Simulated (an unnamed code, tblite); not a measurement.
## A script for SrBrCl (GFN1-xTB)

These are simulated results from tblite 0.8.0, not measurements. The cell was built from a prototype and was relaxed with r2SCAN in plane waves (unnamed code). It may be hypothetical. It is a single sheet, repeated along a and b, with vacuum along c. All runs are without spin polarisation.

In-plane lattice: a = 4.265 Å, b = 4.265 Å, γ = 120.0°; thickness between the outer nuclei 3.45 Å. Around Sr lie 3 Cl at 2.94 Å and 3 Br at 3.08 Å; around Cl lie 3 Sr at 2.94 Å; around Br lie 3 Sr at 3.08 Å.

tblite solves periodic systems at the zone centre alone, so the script builds a cluster of 3×3×1 conventional cells (27 atoms), which folds in a coarse mesh of k points.

The script, run.py:

```python
import json
from ase import Atoms
from ase.build import make_supercell
from ase.units import Bohr, GPa, Hartree
from tblite.interface import Calculator

atoms = Atoms(['Sr', 'Cl', 'Br'],
              cell=[[4.26502937, 0.0, 0.0], [-2.13251469, 3.69362379, 0.0], [0.0, 0.0, 31.41609736]],
              scaled_positions=[[0.333333333, 0.666666667, 0.288945334], [0.666666667, 0.333333333, 0.340172835], [0.666666667, 0.333333333, 0.23031385]],
              pbc=True)
cluster = make_supercell(atoms, [[3, 0, 0], [0, 3, 0], [0, 0, 1]])
calc = Calculator('GFN1-xTB', cluster.numbers, cluster.positions / Bohr, lattice=cluster.cell[:] / Bohr, periodic=cluster.pbc)
calc.set('temperature', 0.02 / Hartree)
calc.set('max-iter', 150)
res = calc.singlepoint()
levels = res.get('orbital-energies') * Hartree
nv = round(res.get('orbital-occupations').sum() / 2)
cells = len(cluster) // len(atoms)
out = {'energy_per_cell': res.get('energy') * Hartree / cells, 'homo': levels[nv - 1], 'lumo': levels[nv],
       'stress': (-res.get('virial') * Hartree / cluster.get_volume() / GPa).tolist(), 'charges': res.get('charges')[:len(atoms)].tolist(), 'electrons': 2 * nv / cells}
json.dump(out, open('results.json', 'w'))
for key, value in out.items():
    print(key, value)
```

Command: `python run.py`.

The log:

```
------------------------------------------------------------
  cycle        total energy    energy error   density error
------------------------------------------------------------
      1     -78.66780253428  -7.8629090E+01   7.1676821E-01
      2     -8.839967763997   6.9827835E+01   7.6459707E-01
      3     -51.02470179239  -4.2184734E+01   4.8284827E-01
      4     -64.47358082419  -1.3448879E+01   3.5456961E-01
      5     -74.56978317656  -1.0096202E+01   2.0663130E-01
      6     -73.82977996169   7.4000321E-01   2.3802919E-01
      7     -80.21157746208  -6.3817975E+00   8.0456011E-02
      8     -80.14625893291   6.5318529E-02   7.3960325E-02
      9     -77.31675351990   2.8295054E+00   1.3623665E-01
     10     -80.05812900327  -2.7413755E+00   3.7042626E-02
     11     -80.23902623296  -1.8089723E-01   1.6767180E-02
     12     -80.24697387364  -7.9476407E-03   1.2979311E-02
     13     -80.27494240300  -2.7968529E-02   1.4835191E-03
     14     -80.27486711812   7.5284882E-05   1.4692153E-03
     15     -80.27510886499  -2.4174687E-04   7.9132683E-04
     16     -80.27518211969  -7.3254708E-05   4.0014220E-04
     17     -80.27520540608  -2.3286390E-05   9.4865247E-05
     18     -80.27520584808  -4.4199533E-07   7.2040188E-05
     19     -80.27520660520  -7.5712045E-07   4.7355708E-06
------------------------------------------------------------

energy_per_cell -242.71107056887843
homo -4.427603707668176
lumo -0.5050717238144844
stress [[-0.7377769347676374, -0.0003019627602865622, 3.776484847468656e-05], [-0.00030196276028656414, -0.7381256236091065, -2.1802635468499177e-05], [3.776484847467404e-05, -2.1802635468507617e-05, -0.5089578496474142]]
charges [0.8191638007125751, -0.5114196947214894, -0.3084071227783461]
electrons 16.0
```

The cycle table is in hartree for the whole cluster, and the lines after it are in eV (the energy for one cell). The printed stress is in GPa and positive in compression, and the pressure is its mean diagonal, here averaged over the vacuum too.

GFN1-xTB gives a gap of 3.92 eV. On the same cell, plane-wave PBE (unnamed code, 12×12×1 k points and the special points) gives a gap of 4.68 eV and r2SCAN a gap of 5.09 eV; on shared hosts these took about 20 and 42 core-seconds on the 3-atom cell. Semilocal gaps usually lie below measured ones. xTB was fitted to molecules, so gaps, charges and pressures of solids can be far off, and the gap also depends on the size of the cluster.

xTB was fitted mostly to molecules, and a small cluster samples few k points, so gaps, pressures and kinks along a curve can be far from a solid's.

Spin-orbit coupling is left out.
